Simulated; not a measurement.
**Stability test of a Y3Zr cell**

Theory: DFT PBE, scalar-relativistic, plane waves, PAW. Cutoff 420 eV; k points 10×10×10 on the computed 4-atom cell (Γ-centred); Gaussian smearing, width 0.10 eV; no spin polarisation.

The cell below (4 atoms, Pm-3m (No. 221)) is relaxed within its symmetry. It is a trial structure, and others of Y3Zr can lie lower.

```yaml
crystal:
  lattice:
    - [4.90128, 0.00000, 0.00000]
    - [0.00000, 4.90128, 0.00000]
    - [0.00000, 0.00000, 4.90128]
  atoms:
    - { symbol: Y, position: [0.00000, 0.50000, 0.50000] }
    - { symbol: Y, position: [0.50000, 0.00000, 0.50000] }
    - { symbol: Y, position: [0.50000, 0.50000, 0.00000] }
    - { symbol: Zr, position: [0.00000, 0.00000, 0.00000] }
```

For the test a repeat of it with 8 atoms was strained at random by about 1.5 %, the atoms were moved at random (σ = 0.15 Å), and all was relaxed without symmetry on a coarse k mesh with 0.1 eV smearing.

The k mesh leaves about 4 meV/atom of noise in metals.

Problem. Is the structure stable against such a distortion?

Solution. It returns to Pm-3m (No. 221), within 1 meV/atom of the start's energy. So it is a local minimum, stable against the distortions that fit this cell and this draw; softer or longer ones aren't excluded.

Cost: 3 runs of about 13 core-minutes in all, on Arm Neoverse V1 (shared hosts).